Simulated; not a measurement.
# CeS2 (fluorite): a single-point run

Wanted: a converged single-point run for CeS2 (fluorite), and a check of what comes out. The structure is shown as the input types it.

Method: DFT PBE, scalar-relativistic, plane waves, PAW.

3 further runs of the same task are left out: 3 set aside as unsound or not needed.

## (1) The structure to begin with

Symmetry: Fm-3m, No. 225, cubic system. The conventional cell has a = 6.568 Å, b = 6.568 Å, c = 6.568 Å, α = 90.00°, β = 90.00°, γ = 90.00°. Ce (site symmetry m-3m) has 8 S at 2.84 Å as nearest neighbours. S (site symmetry -43m) has 4 Ce at 2.84 Å as nearest neighbours.

Coordinates:

```cif
data_structure
_symmetry_space_group_name_H-M 'Fm-3m'
_symmetry_Int_Tables_number 225
_cell_length_a 6.5677
_cell_length_b 6.5677
_cell_length_c 6.5677
_cell_angle_alpha 90.000
_cell_angle_beta 90.000
_cell_angle_gamma 90.000
_cell_volume 283.29
loop_
_atom_site_label
_atom_site_type_symbol
_atom_site_symmetry_multiplicity
_atom_site_Wyckoff_symbol
_atom_site_fract_x
_atom_site_fract_y
_atom_site_fract_z
_atom_site_occupancy
Ce1 Ce 4 a 0.00000 0.00000 0.00000 1
S1 S 8 c 0.25000 0.75000 0.75000 1
```

## (2) Running it

File input.yaml:

```yaml
crystal:
  lattice:
    - [0.0, 3.283846691, 3.283846691]
    - [3.283846691, 0.0, 3.283846691]
    - [3.283846691, 3.283846691, 0.0]
  atoms:
    - { symbol: Ce, position: [0.0, 0.0, 0.0] }
    - { symbol: S, position: [0.25, 0.25, 0.25] }
    - { symbol: S, position: [0.75, 0.75, 0.75] }
basis:
  ecutwfc: 420
  ecutrho_ratio: 4
kpoints:
  mp_grid: { grid: [6, 6, 6] }
hamiltonian:
  xc: pbe
scf:
  occupations: { method: gaussian, width: 0.05 }
  mixing: { algorithm: anderson, beta: 1.0, ndim: 1, preconditioner: none }
  max_iter: 100
output:
  forces: true
  stress: true
```

Started as:

```bash
$ dft run input.yaml --threads 4 --pin off --max-ram 6144MiB --backend cpu --events-out ev --progress --plain --runs-dir out
```

**Question.** How will this run end, and is anything wrong with its input?

This run ends as converged. That alone doesn't make the input a sound one.

The suspect setting: scf.mixing.algorithm is anderson; scf.mixing.beta is 1.0; scf.mixing.ndim is 1; scf.mixing.preconditioner is none. What could go wrong: mixing too aggressive. Here it converged all the same; such a setting changes the road, not the converged state. Several mixing settings were changed at once, so this run can't tell how much each is to blame.

The test: delete scf.mixing.algorithm, scf.mixing.beta, scf.mixing.ndim and scf.mixing.preconditioner (the default then holds).

Run times: of two timed runs behind this (inputs of 3 atoms), the shorter needed 1.2 s of wall time and the longer 42 s, on 4 threads of Arm Neoverse N1. Of these: PBE single point, 1.2 s. The hosts were shared, and the program was a development build.
